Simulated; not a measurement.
input.yaml

```yaml
crystal:
  lattice:
    - [0.0, 1.9561765666, 1.9561765666]
    - [1.9561765666, 0.0, 1.9561765666]
    - [1.9561765666, 1.9561765666, 0.0]
  atoms:
    - { symbol: P, position: [0.0, 0.0, 0.0] }
hamiltonian:
  xc: lda
  pseudopotentials:
    kind: paw
    paw:
      P: "pseudopotentials/P.paw"
basis:
  ecutwfc: 420
  fft_grid_basis: typed
kpoints:
  mp_grid: { grid: [16, 16, 16], shift: [0, 0, 0] }
magnetization:
  spin_polarized: false
scf:
  occupations: { method: fermi_dirac, width: 0.1 }
  lower_state_search: "off"
output:
  stress: true
```

Terminal output

```
Warning: the record states the generating functional pbe (its physics header spells it `PBE`), which answers neither for hamiltonian.xc's functional nor for the lda family's — results may be inconsistent (PPs are generated against a specific XC)
Engine: dft, aarch64-unknown-linux-gnu
Pseudopotentials: kind: paw
Pseudopotential: P, paw, valence charge 5, recommended cutoff 420 eV (normal) 
Functional definition: SPW92
  exchange = slater_x
  correlation = pw_c
Crystal: 1 atoms, lattice volume = 14.971 Å³
Basis set: ecut = 420 eV, 283 PW (Γ)
Bands: 7, of which v1, the nominal top of the filled ones, is band 3 counted from 1 (2 counted from 0)
Symmetry: 48 space group operations
Space group: Fm-3m (ITA 225), of the structure as read, at distance tolerance 2.5e-5 Å
k-points: 145 of 4096
Non-local potential: P, projectors of the file, l = 0: 2, l = 1: 2, l = 2: 2
PAW form: soft (Blöchl's): semilocal exchange-correlation on the pseudo side does not see the compensation charge
PAW frozen core: P, regenerated for the run's functional, and the local potential with it (the file was generated under x = pbe(κ = 0.804, μ = 0.2195149727645171), c = pbe(β = 0.06672455060314922))
PAW one-centre angular grid: P, 110 points (default); XC on 64 Gauss nodes
Initial density: superposition of atomic densities (neutral atoms: chi_scale 0, normalization atom), corrected by the library's trained network
Initial wavefunctions: pseudopotential atomic-orbital guess
Functional: x = slater, c = lda
SCF iter   1: F=—  HF=-725.229373 eV  |F-HF|=—  |Δ(HF+E_count)|=         —  Δρ=4.63e-3  dr2=2.03e-3  ethr=1.77e-3  ⟨swp⟩=6.1  Hψ=9805  notcnv=0
SCF iter   2: F=—  HF=-725.228703 eV  |F-HF|=—  |Δ(HF+E_count)|=   6.70e-4  Δρ=1.82e-3  dr2=2.52e-4  ethr=4.06e-5  ⟨swp⟩=1.3  Hψ=2230  notcnv=0
SCF iter   3: F=—  HF=-725.228658 eV  |F-HF|=—  |Δ(HF+E_count)|=   4.52e-5  Δρ=3.07e-4  dr2=5.86e-6  ethr=5.04e-6  ⟨swp⟩=2.0  Hψ=1322  notcnv=0
SCF iter   4: F=—  HF=-725.228660 eV  |F-HF|=—  |Δ(HF+E_count)|=   2.09e-6  Δρ=2.18e-5  dr2=6.58e-8  ethr=1.17e-7  ⟨swp⟩=1.1  Hψ=981  notcnv=0
iter 5 did not close the SCF: its close was put off for the readings that it lacked (scf_convergence_deferred on its scf_iter line)
SCF iter   5: F=-725.228660 eV  HF=-725.228660 eV  |F-HF|=3.58e-11  |Δ(HF+E_count)|=   2.68e-8  Δρ=1.08e-6  dr2=1.15e-10  ethr=1.32e-9  ⟨swp⟩=2.3  Hψ=1332  notcnv=0
SCF iter   6: F=-725.228660 eV  HF=-725.228660 eV  |F-HF|=1.71e-12  |Δ(HF+E_count)|=  8.75e-12  Δρ=1.37e-7  dr2=2.60e-12  ethr=2.29e-12  ⟨swp⟩=1.0  Hψ=2812  notcnv=0
SCF 1 converged in 6 iterations: F = -725.228660 eV  dr2 = 2.60e-12
SCF converged after 6 iterations
Free energy (F): -725.228660 eV
Harris-Foulkes:  -725.228660 eV  (|F-HF|=1.71e-12)
Internal energy: -725.209641 eV  (E = F + TS)
E sigma→0 (E₀):  -725.219151 eV
Entropy (-TS):   -0.019019 eV (-19.019 meV/atom)
Fermi energy:    10.491011 eV
--- Per-component energies (eV) ---
  E_band       = 20.932698
  E_kinetic    = 69.070825
  E_local      = -21.008231  (includes V_loc(G=0)·N_el)
  E_nonlocal   = 34.883623
  E_hartree    = 3.289463
  E_xc         = -60.767615
  E_vxc        = -60.401850  (∫ρ·V_xc dr)
  E_paw        = -539.859384  (= ΣΔE_a)
  E_vpaw       = -8.190594  (= ΣTr[D̂ρ^β])
  E_aug_tail   = 0.000004  (compensation charges beyond the density's cutoff)
  E_ewald      = -210.935677
  E_core_change = 0.117351  (= ΣΔE_core)
  E_smearing   = -0.019019  (= −TS)
  E_closure    = 0.000000  (closes the sum)
  Σ components = -725.228660   (vs F -725.228660, Δ=0.00e0)
--- Stress (GPa, compression-positive) ---
       -6.634649       0.000000       0.000000
       -0.000000      -6.634649       0.000000
        0.000000       0.000000      -6.634649
  P = ⅓ Tr σ = -6.6346 GPa (-66.346 kbar)
```

Time and hardware: the run behind this took 0.72 s on 2 threads (processor not recorded). The program was a development build.
